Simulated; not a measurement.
Input

```yaml
crystal:
  lattice:
    - [-2.0388853946, 2.0388853946, 2.0388853946]
    - [2.0388853946, -2.0388853946, 2.0388853946]
    - [2.0388853946, 2.0388853946, -2.0388853946]
  atoms:
    - { symbol: "Y", position: [0.0, 0.0, 0.0] }
hamiltonian:
  xc: blyp
  pseudopotentials:
    kind: paw
    paw:
      "Y": "pseudopotentials/Y.paw"
basis:
  ecutwfc: 420
  fft_grid_basis: typed
kpoints:
  mp_grid: { grid: [18, 18, 18], shift: [0, 0, 0] }
magnetization:
  spin_polarized: false
scf:
  occupations: { method: fermi_dirac, width: 0.1 }
```

Terminal output

```
Engine: dft, aarch64-unknown-linux-gnu
Pseudopotentials: kind: paw
Pseudopotential: Y, paw, valence charge 11, recommended cutoff 420 eV (normal) 
Functional definition: BLYP
  parameter beta = 0.0042
  parameter a = 0.04918
  parameter b = 0.132
  parameter c = 0.2533
  parameter d = 0.349
  exchange = b88_x(beta = beta)
  correlation = lyp_c(a = a, b = b, c = c, d = d)
Crystal: 1 atoms, lattice volume = 33.903 Å³
Basis set: ecut = 420 eV, 675 PW (Γ), exchange–correlation on 48×48×48 points (8 copies of the dense FFT grid, shifted against one another)
Bands: 10, of which v1, the nominal top of the filled ones, is band 6 counted from 1 (5 counted from 0)
Symmetry: 48 space group operations
Space group: Im-3m (ITA 229), of the structure as read, at distance tolerance 3.2e-5 Å
k-points: 195 of 5832
Non-local potential: Y, projectors of the file, l = 0: 3, l = 1: 2, l = 2: 2, l = 3: 1
PAW form: soft (Blöchl's): semilocal exchange-correlation on the pseudo side does not see the compensation charge
PAW frozen core: Y, regenerated for the run's functional, and the local potential with it (the file was generated under x = pbe(κ = 0.804, μ = 0.2195149727645171), c = pbe(β = 0.06672455060314922))
PAW one-centre angular grid: Y, 590 points (default); XC on 64 Gauss nodes
Initial density: superposition of atomic densities (neutral atoms: chi_scale 0, normalization atom), corrected by the library's trained network
Initial wavefunctions: pseudopotential atomic-orbital guess
Functional: x = b88, c = lyp
SCF iter   1: F=—  HF=-3861.097865 eV  |F-HF|=—  |Δ(HF+E_count)|=         —  Δρ=3.85e-3  dr2=5.91e-3  ethr=1.77e-3  ⟨swp⟩=5.1  Hψ=11187  notcnv=0
SCF iter   2: F=—  HF=-3861.096900 eV  |F-HF|=—  |Δ(HF+E_count)|=   9.64e-4  Δρ=2.30e-3  dr2=2.40e-3  ethr=5.37e-5  ⟨swp⟩=1.2  Hψ=3558  notcnv=0
SCF iter   3: F=—  HF=-3861.096581 eV  |F-HF|=—  |Δ(HF+E_count)|=   3.20e-4  Δρ=5.61e-4  dr2=6.50e-5  ethr=2.18e-5  ⟨swp⟩=2.4  Hψ=3160  notcnv=0
SCF iter   4: F=—  HF=-3861.096602 eV  |F-HF|=—  |Δ(HF+E_count)|=   2.12e-5  Δρ=2.41e-4  dr2=1.97e-5  ethr=5.91e-7  ⟨swp⟩=2.0  Hψ=3034  notcnv=0
SCF iter   5: F=—  HF=-3861.096596 eV  |F-HF|=—  |Δ(HF+E_count)|=   5.72e-6  Δρ=3.62e-5  dr2=3.96e-7  ethr=1.79e-7  ⟨swp⟩=2.2  Hψ=2930  notcnv=0
SCF iter   6: F=-3861.096597 eV  HF=-3861.096597 eV  |F-HF|=1.54e-8  |Δ(HF+E_count)|=   2.96e-7  Δρ=5.65e-6  dr2=9.56e-9  ethr=9.09e-10  ⟨swp⟩=2.3  Hψ=3910  notcnv=0
SCF 1 converged in 6 iterations: F = -3861.096597 eV  dr2 = 9.56e-9
SCF converged after 6 iterations
Free energy (F): -3861.096597 eV
Harris-Foulkes:  -3861.096597 eV  (|F-HF|=1.54e-8)
Internal energy: -3861.013568 eV  (E = F + TS)
E sigma→0 (E₀):  -3861.055082 eV
Entropy (-TS):   -0.083029 eV (-83.029 meV/atom)
Fermi energy:    9.585724 eV
--- Per-component energies (eV) ---
  E_band       = -121.989999
  E_kinetic    = 304.576983
  E_local      = -627.227627  (includes V_loc(G=0)·N_el)
  E_nonlocal   = 50.602276
  E_hartree    = 199.266609
  E_xc         = -170.195922
  E_vxc        = -194.778085  (∫ρ·V_xc dr)
  E_paw        = -2840.624421  (= ΣΔE_a)
  E_vpaw       = -53.696259  (= ΣTr[D̂ρ^β])
  E_aug_tail   = 0.000003  (compensation charges beyond the density's cutoff)
  E_ewald      = -777.489047
  E_core_change = 0.077577  (= ΣΔE_core)
  E_smearing   = -0.083029  (= −TS)
  E_closure    = 0.000000  (closes the sum)
  Σ components = -3861.096597   (vs F -3861.096597, Δ=0.00e0)
```

Command:

```sh
dft run input.yaml --threads 2 --pin off --max-ram 5120MiB --backend cpu --events-out ev --progress --plain --runs-dir out
```

On 2 threads of Arm Neoverse V1 (shared host) this took about 1.4 s of wall time and 2.5 s of CPU time.
